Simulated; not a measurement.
Theory: DFT PBE, scalar-relativistic, plane waves, PAW. Several structures of SbBr were relaxed, and the powder pattern of one of them was computed from 10° to 70° in 2θ (λ = 1.5406 Å; lines under 1 % are left out).

Cu Kα1 powder pattern (kinematic, no thermal factors).
| 2θ (°) | relative intensity |
| --- | --- |
| 21.80 | 100 |
| 25.23 | 4 |
| 35.98 | 79 |
| 42.47 | 51 |
| 44.45 | 1 |
| 51.80 | 14 |
| 56.85 | 21 |
| 58.46 | 1 |
| 64.68 | 28 |
| 69.14 | 16 |

Question: Which structure gives it?
A.

Space group P4/mmm (No. 123). a = 3.352 Å, b = 3.352 Å, c = 4.787 Å, α = 90.00°, β = 90.00°, γ = 90.00°
```
atom  site  symmetry       x       y       z
  Sb    1d     4/mmm  0.5000  0.5000  0.5000
  Br    1a     4/mmm  0.0000  0.0000  0.0000
```

B.

Space group F-43m (No. 216). a = 7.054 Å, b = 7.054 Å, c = 7.054 Å, α = 90.00°, β = 90.00°, γ = 90.00°
| atom | site | symmetry | x | y | z |
| --- | --- | --- | --- | --- | --- |
| Sb | 4a | -43m | 0.0000 | 0.0000 | 0.0000 |
| Br | 4c | -43m | 0.2500 | 0.2500 | 0.2500 |

C.

Space group P6_3/mmc (No. 194). a = 3.525 Å, b = 3.525 Å, c = 9.982 Å, α = 90.00°, β = 90.00°, γ = 120.00°
| atom | site | symmetry | x | y | z |
| --- | --- | --- | --- | --- | --- |
| Sb | 2c | -6m2 | 0.3333 | 0.6667 | 0.2500 |
| Br | 2a | -3m. | 0.0000 | 0.0000 | 0.0000 |

D.

Space group P4/nmm:1 (No. 129). a = 4.703 Å, b = 4.703 Å, c = 4.968 Å, α = 90.00°, β = 90.00°, γ = 90.00°
```
atom  site  symmetry       x       y       z
  Sb    2c       4mm  0.0000  0.5000  0.4413
  Br    2a      -4m2  0.0000  0.0000  0.0000
```

Answer: B. Its strongest line, at 2θ = 21.80°, has d = λ/(2 sin θ) = 4.073 Å and is the (1 1 1) reflection of the conventional F-43m cell with a = 7.054 Å. The others have their strongest lines at 32.6° (A); 34.4° (C); 32.4° (D).

The cells needn't be stable.
